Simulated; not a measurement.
# Al2HgSe4, settings compared

Input:

```yaml
crystal:
  lattice:
    - [0.0, 5.638329, 0.0]
    - [5.638329, 0.0, 0.0]
    - [2.819165, 2.819165, -5.686223]
  atoms:
    - { symbol: Al, position: [0.75, 0.25, 0.5] }
    - { symbol: Se, position: [0.375, 0.375, 0.75] }
    - { symbol: Se, position: [0.625, 0.125, 0.25] }
    - { symbol: Se, position: [0.875, 0.875, 0.75] }
    - { symbol: Se, position: [0.125, 0.625, 0.25] }
    - { symbol: Hg, position: [0.0, 0.0, 0.0] }
    - { symbol: Al, position: [0.5, 0.5, 0.0] }
  symmetry: { tolerance: 0.0003 }
kpoints:
  mp_grid: { grid: [4, 4, 4], shift: [0, 0, 0] }
magnetization:
  spin_polarized: false
scf:
  occupations: { method: gaussian, width: 0.0239 }
hamiltonian:
  pseudopotentials: { kind: paw }
  xc: lda
basis:
  ecutwfc: 420
output:
  forces: true
  stress: true
  eigenvalues: true
```

Launch command:

```bash
dft run input.yaml --threads 1 --pin off --max-ram 2560MiB --backend cpu --events-out ev --progress --plain --runs-dir out
```

Origin of the cell: a known structure type with other elements, at an estimated volume, so it need not be a known compound.

Output of this run (shortened):

```
Pseudopotentials: kind: paw
Pseudopotential: Al, paw, valence charge 3, recommended cutoff 420 eV (normal), Al.paw
Pseudopotential: Se, paw, valence charge 16, recommended cutoff 420 eV (normal), Se.paw
Pseudopotential: Hg, paw, valence charge 20, recommended cutoff 420 eV (normal), Hg.paw
Functional definition: SPW92
  exchange = slater_x
  correlation = pw_c
Crystal: 7 atoms, lattice volume = 180.769 Å³
Basis set: ecut = 420 eV, 3539 PW (Γ)
Bands: 54, of which v1, the nominal top of the filled ones, is band 45 counted from 1 (44 counted from 0)
Symmetry: 4 space group operations
Space group: I-4 (ITA 82), of the structure as read, at distance tolerance 1.7e-3 Å
k-points: 14 of 64 (time reversal used)
[… 8 lines left out …]
Initial density: superposition of atomic densities (neutral atoms: chi_scale 0, normalization atom), corrected by the library's trained network
Functional: x = slater, c = lda
SCF iter   1: F=—  HF=-36085.087578 eV  Δρ=4.09e-3  dr2=1.57e-2
SCF iter   2: F=—  HF=-36085.087481 eV  Δρ=2.26e-3  dr2=5.12e-3  defer=39
SCF iter   3: F=—  HF=-36085.086804 eV  Δρ=4.28e-4  dr2=3.85e-4  defer=25
SCF iter   4: F=—  HF=-36085.086776 eV  Δρ=1.16e-4  dr2=3.08e-5  defer=25
SCF iter   5: F=—  HF=-36085.086780 eV  Δρ=3.52e-5  dr2=3.53e-6  defer=25
SCF iter   6: F=—  HF=-36085.086779 eV  Δρ=1.32e-5  dr2=4.15e-7  defer=25
SCF iter   7: F=-36085.086780 eV  HF=-36085.086780 eV  Δρ=5.47e-6  dr2=5.44e-8
SCF 1 converged in 7 iterations: F = -36085.086780 eV  dr2 = 5.44e-8
SCF converged after 7 iterations
Free energy (F): -36085.086780 eV
Harris-Foulkes:  -36085.086780 eV  (|F-HF|=1.58e-8)
Internal energy: -36085.086780 eV  (E = F + TS)
E sigma→0 (E₀):  -36085.086780 eV
Fermi energy:    6.761497 eV
--- Per-component energies (eV) ---
  E_band       = -2161.774055
  E_kinetic    = 1130.720820
  E_local      = -15014.243495  (includes V_loc(G=0)·N_el)
  E_nonlocal   = -2256.649586
  E_hartree    = 7146.479459
  E_xc         = -713.490254
  E_vxc        = -716.667346  (∫ρ·V_xc dr)
  E_paw        = -17847.787876  (= ΣΔE_a)
  E_vpaw       = 402.111452  (= ΣTr[D̂ρ^β])
  E_aug_tail   = -0.001551  (compensation charges beyond the density's cutoff)
  E_ewald      = -8539.671271
  E_core_change = 9.556975  (= ΣΔE_core)
  E_smearing   = -0.000000  (= −TS)
  Σ components = -36085.086780   (vs F -36085.086780, Δ=0.00e0)
--- Forces (eV/Å), atoms counted from 1 ---
  atom   1  Al     0.000000    -0.000000     0.000000
  atom   2  Se     1.213467     1.309372     1.245940
  atom   3  Se     1.309372    -1.213467    -1.245940
  atom   4  Se    -1.213467    -1.309372     1.245940
  atom   5  Se    -1.309372     1.213467    -1.245940
  atom   6  Hg     0.000000    -0.000000    -0.000000
  atom   7  Al     0.000000    -0.000000     0.000000
  max |Σ_I F_I| component: 2.39e-16 eV/Å
--- Stress (GPa, compression-positive) ---
        1.380733      -0.000000       0.000000
        0.000000       1.380733       0.000000
        0.000000       0.000000       0.563418
  P = ⅓ Tr σ = 1.1083 GPa (11.083 kbar)
```

The same input was run again with these changes:

1. `scf.mixing.preconditioner` default → resta
2. `basis.ecutrho_ratio` default → 8; `scf.mixing.algorithm` default → broyden; `scf.mixing.beta` default → 0.05; `scf.mixing.ndim` default → 16
3. `basis.ecutrho_ratio` default → 4; `basis.ecutwfc` 420 → "450 eV"
4. `basis.ecutrho_ratio` default → 6; `scf.initial_density.chi_scale` default → 0.3

| run | end | SCF iterations | P (GPa) | max force component (eV/Å) | gap on mesh (eV) | moment (μB) | ΔE(σ→0) (meV/atom) |
| --- | --- | --- | --- | --- | --- | --- | --- |
| base | converged | 7 | 1.11 | 1.309 | 1.35 | – | 0 |
| 1 | converged | 7 | 1.11 | 1.309 | 1.35 | – | 0.00 |
| 2 | converged | 13 | 1.11 | 1.309 | 1.35 | – | 0.01 |
| 3 | converged | 7 | 1.11 | 1.309 | 1.35 | – | -0.40 |
| 4 | converged | 9 | 1.11 | 1.309 | 1.35 | – | 0.01 |

Energies are compared only where functional, datasets, charge and starting cell are the same.

Caveats of the base run: no spin-orbit coupling, though heavy elements are present.

The base run took 4.2 s on 1 thread of AMD EPYC 9R45 96-Core Processor (Zen 5), on a shared host, peak memory 0.46 GiB, from the program's own first density.
